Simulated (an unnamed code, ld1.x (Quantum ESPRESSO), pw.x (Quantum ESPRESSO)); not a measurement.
## Equation-of-state test of one PAW potential (Pm (Z = 61))

```json
{
  "Element": "promethium",
  "Generator": "ld1.x (Quantum ESPRESSO) 7.5",
  "Type": "PAW",
  "Functional": "PBE",
  "Relativity": "scalar-relativistic",
  "Frozen core": "[Kr] 4d10",
  "Valence charge": "15",
  "Reference configuration": "4f5 5s2 5p6 5d0 6s1.75 6p0.25",
  "Partial waves": "5s (bound): rcut 1.90, rcutus 2.40 bohr; 6s (bound): rcut 1.90, rcutus 2.40 bohr; 5p (bound): rcut 2.20, rcutus 2.50 bohr; 6p (bound): rcut 2.20, rcutus 2.50 bohr; 5d (bound, empty): rcut 2.95, rcutus 3.60 bohr; 5d channel at 4.5 Ry: rcut 2.95, rcutus 3.60 bohr; 4f (bound): rcut 1.35, rcutus 1.55 bohr; 4f channel at 0.25 Ry: rcut 1.35, rcutus 1.55 bohr",
  "Local potential": "all-electron potential smoothed inside 1.65 bohr (lloc = -2)",
  "Core correction": "none",
  "Augmentation charge": "PSQ, inside the norm-conserving radii"
}
```

Atomic tests: cutoffs needed: 55 Ry and 90 Ry (the cutoffs (Ry, on a coarse ladder) from which the occupation-weighted sum of valence levels, in a spherical-Bessel basis at the reference potential, stays within 10 and 1 mRy of its value at 400 Ry); ghost test: no extra level below or beside the all-electron valence levels (s, p, d, f tested) (spherical-Bessel basis up to 400 Ry, 20 bohr box); configuration tests: 1 of 7 tests not solved or not reliable.

Crystal test: sc Pm in pw.x 7.5, no spin, 13³ k-points, Fermi–Dirac smearing 0.01 Ry, cutoffs 110/880 Ry. The lattice is a test structure that the element need not adopt, and mesh and smearing are coarse. Spin polarisation and strong correlation are left out, which matters for this element.

pw.x input:

```
&control
  calculation='scf', prefix='x', pseudo_dir='./', outdir='./tmp', tstress=.true., disk_io='none'
/
&system
  ibrav=0, nat=1, ntyp=1, ecutwfc=110, ecutrho=880, nbnd=15,
  occupations='smearing', smearing='fd', degauss=0.01
/
&electrons
  conv_thr=1e-09, mixing_beta=0.4, electron_maxstep=70
/
ATOMIC_SPECIES
Pm 1.0 Pm.UPF
CELL_PARAMETERS angstrom
  2.61505077 0.00000000 0.00000000
  0.00000000 2.61505077 0.00000000
  0.00000000 0.00000000 2.61505077
ATOMIC_POSITIONS crystal
Pm 0.0000 0.0000 0.0000
K_POINTS automatic
13 13 13 0 0 0
```

```bash
pw.x < Pm.scf.in > Pm.scf.out
```

**Question.** How does the run end?

**Answer.** It converges; the pressure is 15.88 GPa against -0.78 GPa from all-electron LAPW. The largest radius (3.60 bohr) exceeds half the bond length (2.47 bohr), so the spheres overlap, which is one possible source of error among others. This is a poor potential for the solid. Atomic configuration tests: 1 of 7 tests not solved or not reliable. The log shows:

```
     Exchange-correlation= SLA  PW   PBX  PBC
     number of k points=    84  Fermi-Dirac smearing, width (Ry)=  0.0100
     iteration #  1     ecut=   110.00 Ry     beta= 0.40
     total energy              =    -567.20793170 Ry
     estimated scf accuracy    <       5.04158515 Ry
     iteration #  2     ecut=   110.00 Ry     beta= 0.40
     total energy              =    -568.58544044 Ry
     estimated scf accuracy    <       8.68971626 Ry
     iteration #  3     ecut=   110.00 Ry     beta= 0.40
     total energy              =    -569.14339017 Ry
     estimated scf accuracy    <       0.17337009 Ry
     iteration #  4     ecut=   110.00 Ry     beta= 0.40
     total energy              =    -569.17372021 Ry
     estimated scf accuracy    <       0.03900168 Ry
     [... 14 iterations left out ...]
     iteration # 19     ecut=   110.00 Ry     beta= 0.40
     total energy              =    -569.19329715 Ry
     estimated scf accuracy    <          6.0E-09 Ry
     iteration # 20     ecut=   110.00 Ry     beta= 0.40
     total energy              =    -569.19329718 Ry
     estimated scf accuracy    <       0.00000002 Ry
     iteration # 21     ecut=   110.00 Ry     beta= 0.40
     total energy              =    -569.19329718 Ry
     estimated scf accuracy    <          7.7E-09 Ry
     iteration # 22     ecut=   110.00 Ry     beta= 0.40
     the Fermi energy is    23.2600 ev
!    total energy              =    -569.19329718 Ry
     estimated scf accuracy    <          9.3E-10 Ry
     smearing contrib. (-TS)   =      -0.02759416 Ry
     The total energy is F=E-TS. E is the sum of the following terms:
     one-electron contribution =      -6.08975605 Ry
     hartree contribution      =      22.37050592 Ry
     xc contribution           =     -16.41605289 Ry
     ewald contribution        =    -129.18390204 Ry
     one-center paw contrib.   =    -439.84649795 Ry
     convergence has been achieved in  22 iterations
          total   stress  (Ry/bohr**3)                   (kbar)     P=      158.77
     Message from routine punch:
     Nothing written, as per user request (disk_io='none')
```

Time and hardware: one of the runs behind this took 2.3 s of wall time on one thread of Arm Neoverse V2. The machine was shared with other jobs.
